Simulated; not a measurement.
# Li started in the widest void in zincblende BN, 65 atoms, charge +1

These are results of DFT, PBEsol, PAW, plane waves, not measurements.

Command:

```sh
dft run in.yaml --threads 8 --pin off --max-ram 118750MiB --runs-dir r --events-out ev --progress --plain --backend cuda --devices 0, --max-vram 170GiB
```

The input less its lattice and atoms:

```yaml
crystal:
  symmetry: { detect: false }
kpoints:
  mp_grid: { grid: [1, 1, 1], shift: [0.25, 0.25, 0.25] }
hamiltonian:
  xc: pbesol
total_charge: 1
scf:
  occupations: { method: fermi_dirac, width: 0.01 }
relax:
  f_tol: 0.03
  max_steps: 80
  escape_saddle: false
  adjacent_minimum: "off"
output:
  forces: true
  eigenvalues: true
  populations: true
  charged_corrections: { epsilon: 7.1 }
```

Start:

```
B N Li
1.0
     7.21159    0.00000    0.00000
     0.00000    7.21159    0.00000
     0.00000    0.00000    7.21159
B N Li
32 32 1
Direct
  0.00089 0.99962 0.99959
  0.99916 0.00080 0.49813
  0.99609 0.50079 0.99860
  0.99825 0.49979 0.49962
  0.50346 0.00140 0.99544
  0.49957 0.99672 0.50399
  0.50141 0.50024 0.99873
  0.49426 0.49517 0.49838
  0.24837 0.25125 0.99818
  0.25015 0.24213 0.49464
  0.25386 0.75681 0.99800
  0.24860 0.75126 0.50313
  0.74676 0.24998 0.99954
  0.75040 0.24646 0.49670
  0.74828 0.75150 0.00248
  0.75014 0.75184 0.50194
  0.25289 0.99700 0.24821
  0.25040 0.00252 0.74842
  0.24466 0.49860 0.24373
  0.25303 0.50209 0.74803
  0.75366 0.00133 0.24995
  0.75247 0.99361 0.74896
  0.74934 0.50188 0.25026
  0.75002 0.50293 0.75069
  0.00117 0.25110 0.24533
  0.00309 0.25284 0.74927
  0.99676 0.75031 0.25292
  0.99793 0.74909 0.74711
  0.49911 0.25131 0.24220
  0.50119 0.25039 0.74786
  0.50299 0.75264 0.24665
  0.49847 0.75083 0.75012
  0.12242 0.12410 0.12445
  0.12895 0.12620 0.62554
  0.12292 0.62345 0.12363
  0.12362 0.61996 0.62665
  0.62201 0.12281 0.12734
  0.62117 0.12275 0.62255
  0.61884 0.62212 0.12440
  0.62355 0.62285 0.62529
  0.37311 0.37754 0.12155
  0.37654 0.37747 0.62453
  0.37712 0.87584 0.12070
  0.37307 0.87252 0.62805
  0.87519 0.37637 0.12515
  0.88192 0.37337 0.62620
  0.88052 0.87604 0.12254
  0.87186 0.87732 0.62937
  0.37172 0.12901 0.37360
  0.37591 0.12923 0.87405
  0.37734 0.62640 0.37812
  0.37384 0.62896 0.87323
  0.87315 0.12216 0.37432
  0.87400 0.12853 0.88104
  0.87075 0.62444 0.37466
  0.87643 0.62430 0.87423
  0.12405 0.37693 0.37741
  0.12115 0.37705 0.87466
  0.12600 0.87614 0.37337
  0.12695 0.87398 0.87734
  0.62161 0.37774 0.37413
  0.62481 0.37365 0.87231
  0.62438 0.87470 0.37357
  0.62691 0.87109 0.87448
  0.37483 0.37680 0.37877
```

Steps:

```json
{"step": "start", "energy less the first (eV)": "0.000", "largest force component (eV/Å)": "5.733"}
{"step": "1", "energy less the first (eV)": "-1.942", "largest force component (eV/Å)": "2.990"}
{"step": "2", "energy less the first (eV)": "-2.633", "largest force component (eV/Å)": "0.295"}
{"step": "3", "energy less the first (eV)": "-2.640", "largest force component (eV/Å)": "0.073"}
{"step": "4", "energy less the first (eV)": "-2.640", "largest force component (eV/Å)": "0.035"}
{"step": "5", "energy less the first (eV)": "-2.640", "largest force component (eV/Å)": "0.025"}
```

A structure on the way, about -1.94 eV from the start:

```
B N Li
1.0
     7.21159    0.00000    0.00000
     0.00000    7.21159    0.00000
     0.00000    0.00000    7.21159
B N Li
32 32 1
Direct
  0.99885 0.99949 0.00010
  0.99788 0.99965 0.49793
  0.99794 0.50006 0.99720
  0.99970 0.49947 0.49995
  0.50019 0.99989 0.99838
  0.50171 0.99878 0.50248
  0.50157 0.50165 0.99988
  0.50247 0.50275 0.50449
  0.24902 0.24956 0.99762
  0.24461 0.23961 0.50104
  0.25098 0.75454 0.99708
  0.25013 0.75162 0.50115
  0.75101 0.24932 0.99648
  0.75025 0.24703 0.49867
  0.74870 0.75198 0.99913
  0.75054 0.75071 0.50000
  0.24874 0.99784 0.24884
  0.24946 0.00040 0.74904
  0.24199 0.50341 0.24034
  0.25021 0.50283 0.74836
  0.75133 0.00112 0.25039
  0.75148 0.99498 0.74812
  0.75101 0.50194 0.25008
  0.75036 0.50160 0.75135
  0.99943 0.24989 0.24524
  0.00007 0.25293 0.74913
  0.99749 0.75092 0.24985
  0.99853 0.74892 0.74918
  0.50423 0.24573 0.24082
  0.50126 0.25011 0.75039
  0.50218 0.75126 0.24798
  0.49850 0.75133 0.75089
  0.12309 0.12502 0.12391
  0.12361 0.12277 0.62760
  0.12160 0.62585 0.12172
  0.12433 0.62449 0.62441
  0.62613 0.12284 0.12266
  0.62282 0.12444 0.62409
  0.62330 0.62465 0.12447
  0.62781 0.62724 0.62863
  0.37433 0.37565 0.12333
  0.37698 0.37778 0.62533
  0.37377 0.87449 0.12420
  0.37494 0.87497 0.62551
  0.87508 0.37624 0.12452
  0.87781 0.37445 0.62436
  0.87542 0.87583 0.12399
  0.87357 0.87516 0.62695
  0.37133 0.12728 0.37466
  0.37538 0.12639 0.87413
  0.37685 0.62547 0.37707
  0.37413 0.62696 0.87380
  0.87297 0.12379 0.37455
  0.87480 0.12523 0.87595
  0.87441 0.62512 0.37452
  0.87538 0.62419 0.87452
  0.12462 0.37540 0.37465
  0.12390 0.37497 0.87402
  0.12452 0.87481 0.37462
  0.12498 0.87558 0.87631
  0.62372 0.37671 0.37483
  0.62501 0.37477 0.87476
  0.62436 0.87459 0.37408
  0.62491 0.87469 0.87480
  0.37580 0.37695 0.37953
```

End:

```
B N Li
1.0
     7.21159    0.00000    0.00000
     0.00000    7.21159    0.00000
     0.00000    0.00000    7.21159
B N Li
32 32 1
Direct
  0.99934 0.99987 0.99913
  0.99772 0.99824 0.49907
  0.99773 0.49982 0.99748
  0.99819 0.50102 0.50024
  0.49929 0.99824 0.99750
  0.50048 0.99874 0.50027
  0.50051 0.50104 0.99792
  0.51008 0.51058 0.50981
  0.24838 0.24892 0.99789
  0.23929 0.23986 0.50901
  0.24953 0.75173 0.99755
  0.24852 0.75124 0.50023
  0.75120 0.25004 0.99753
  0.75074 0.24902 0.50024
  0.74957 0.75009 0.99921
  0.75134 0.75187 0.49917
  0.24838 0.99870 0.24818
  0.24952 0.99831 0.75095
  0.23930 0.50980 0.23901
  0.24852 0.50101 0.75050
  0.75117 0.99828 0.24929
  0.74955 0.99997 0.74935
  0.75074 0.50099 0.24826
  0.75136 0.49993 0.75110
  0.99813 0.24891 0.24815
  0.99778 0.25005 0.75095
  0.99778 0.75171 0.24928
  0.99945 0.75008 0.74933
  0.50932 0.23980 0.23899
  0.50047 0.24905 0.75051
  0.50046 0.75125 0.24829
  0.49941 0.75187 0.75111
  0.12473 0.12520 0.12436
  0.12158 0.12205 0.62784
  0.12157 0.62868 0.12123
  0.12478 0.62538 0.62454
  0.62821 0.12205 0.12123
  0.62490 0.12526 0.62454
  0.62489 0.62538 0.12444
  0.62831 0.62880 0.62798
  0.37472 0.37520 0.12162
  0.37494 0.37542 0.62730
  0.37486 0.87531 0.12397
  0.37485 0.87535 0.62502
  0.87484 0.37534 0.12397
  0.87488 0.37533 0.62502
  0.87484 0.87533 0.12437
  0.87488 0.87536 0.62463
  0.37473 0.12248 0.37438
  0.37487 0.12479 0.87447
  0.37494 0.62809 0.37460
  0.37484 0.62586 0.87452
  0.87484 0.12480 0.37450
  0.87485 0.12520 0.87448
  0.87487 0.62586 0.37450
  0.87487 0.62548 0.87452
  0.12198 0.37520 0.37438
  0.12432 0.37534 0.87448
  0.12433 0.87531 0.37450
  0.12472 0.87532 0.87448
  0.62764 0.37543 0.37459
  0.62538 0.37533 0.87452
  0.62537 0.87535 0.37450
  0.62499 0.87536 0.87452
  0.37489 0.37538 0.37457
```

The run converged.

Time: 3.9 s of wall time on one NVIDIA GB200 with 8 processor threads, on a host shared with other runs; peak host memory 1.7 GiB.

(1) How much energy did the relaxation gain, and which atom moved most?

## Answers

(1) 2.64 eV in 5 steps, from a start with small random displacements (neighbours that lie too close to an added atom are first pushed off); atom 8 (B) moved 0.18 Å, the median atom 0.03 Å (drift of the whole cell removed).
